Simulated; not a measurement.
All numbers below come from DFT PBE+D3(BJ), scalar-relativistic, plane waves, PAW. Settings: cutoff 420 eV, Γ-centred meshes spaced at most about 0.3 Å⁻¹ (2π included), Gaussian smearing. No spin polarisation.

These are static total energies at zero pressure. Both are relaxed sheets, periodic along a and b.

Two relaxed structures of AlAs:

A. Layer group p-3m1 (No. 72), a = 3.998 Å, b = 3.998 Å, γ = 120.0°, thickness 9.94 Å between the outermost nuclei. Al at height 2.64 Å has 4 As at 2.46–2.64 Å; Al at height 0.86 Å has 4 As at 2.46–2.64 Å; As at height 0.00 Å has 4 Al at 2.46–2.64 Å; As at height 3.50 Å has 4 Al at 2.46–2.64 Å.

B. Layer group p-3m1 (No. 72), a = 3.994 Å, b = 3.994 Å, γ = 120.0°, thickness 10.55 Å between the outermost nuclei. Al at height 2.64 Å has 4 As at 2.46–2.64 Å; Al at height 0.86 Å has 4 As at 2.46–2.64 Å; As at height 0.00 Å has 4 Al at 2.46–2.64 Å; As at height 3.50 Å has 4 Al at 2.46–2.64 Å.

Problem. Which is lower in energy, and by how much?

Solution. A is lower, by 11 meV/atom. A has layer group p-3m1 (No. 72), 1.7 Å²/atom and a gap of 1.15 eV on its mesh; B has layer group p-3m1 (No. 72), 1.7 Å²/atom and a gap of 1.21 eV. Both come from invented guesses.

Kohn–Sham gaps at this level usually fall short of measured ones. Cells relaxed within their symmetry can be saddle points.
